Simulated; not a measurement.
The calculation used DFT PBE, scalar-relativistic, plane waves, PAW. Cutoff 420 eV, Γ-centred meshes of about 0.25 Å⁻¹ or finer for metals and 0.3 Å⁻¹ for insulators (2π included), Gaussian smearing. No spin polarisation.

Relaxed structures of Si5Mo2, with energies over the first row. Coordination counts Si atoms around Mo (those within 1.25 times the shortest such distance or 1.15 times the sum of covalent radii, 1.27 where that leaves under three; a plus sign parts nearer from farther groups).

```tsv
#	form	sites	V (Å³/atom)	coordination	ΔE (meV/atom)
1	Amm2	Si 4d, 4e, 2a; Mo 4c	15.9	Mo 9	0
2	C2/m	Si 2a, 8j; Mo 4e	15.6	Mo 8	25
3	R-3m	Si 6c, 6c, 3b; Mo 6c	14.2	Mo 13	113
4	P-3m1	Si 3f, 1b, 1a; Mo 2d	14.6	Mo 3+6	121
5	P6/mmm	Si 2e, 3f; Mo 2d	14.1	Mo 6+6	154
```

A further structure, relaxed alike:

```cif
data_structure
_symmetry_space_group_name_H-M 'P 1'
_symmetry_Int_Tables_number 1
_cell_length_a 5.1800
_cell_length_b 5.1800
_cell_length_c 5.1800
_cell_angle_alpha 105.464
_cell_angle_beta 105.464
_cell_angle_gamma 117.824
_cell_volume 105.27
loop_
_atom_site_label
_atom_site_type_symbol
_atom_site_fract_x
_atom_site_fract_y
_atom_site_fract_z
_atom_site_occupancy
Si1 Si 0.69992 0.30008 0.00000 1
Si2 Si 0.30008 0.69992 0.00000 1
Si3 Si 0.69992 0.69992 0.39985 1
Si4 Si 0.30008 0.30008 0.60015 1
Si5 Si 0.00000 0.00000 0.00000 1
Mo1 Mo 0.25000 0.75000 0.50000 1
Mo2 Mo 0.75000 0.25000 0.50000 1
```

Question: Place it among the others.

Answer: It falls between rows 2 and 3, 89 meV/atom above row 1, with space group I4/mmm (No. 139) and 15.0 Å³/atom. Counting Si atoms around Mo, this cell has Mo 8 and row 1 has Mo 9. This cell holds Si–Si units of three or more atoms (shortest 2.51 Å); row 1 holds Si–Si nets (shortest 2.32 Å). Around Si on a site of symmetry m2m lie 2 Si at 2.51 Å, 4 Mo at 2.63 Å, 1 Si at 2.66 Å and 2 Si at 2.82 Å; Si on a site of symmetry 4/mmm has 4 Si at 2.66 Å, 8 Si at 3.21 Å and 8 Mo at 3.41 Å; Mo has 8 Si at 2.63 Å, 2 Mo at 2.67 Å and 4 Si at 3.41 Å.

Even the lowest cell shown lies +0.19 eV/atom against the elements' standard structures at this level. For metals, differences of a few meV/atom aren't resolved. Trial moments fell under 0.15 μB along the way in Amm2, C2/m, I4/mmm, R-3m, P-3m1 and P6/mmm; another start might hold them. With atoms moved at random, row 2 went lower on a coarse mesh, which no converged run confirmed. With atoms moved at random, the further cell (by 0.38 eV/atom) fell into a lower structure. Row 1, row 3, row 4 and row 5 had no clear such test and can be saddle points. Some candidate types were left out of the draw beforehand, so a known form may be missing.

Wall time of the runs with 7 atoms in the input, where recorded: PBE single point (6 runs), 11 to 26 s each; PBE cell relaxation (6 runs), 31 s to 3.5 min each. They ran on one thread of Arm Neoverse V2. Launch command: `dft run input.yaml --threads 1 --pin off --max-ram 2560MiB --backend cpu --events-out ev --progress --plain --runs-dir out`. Each time covers all that its run computed. The hosts were shared with other jobs. The program was a development build.
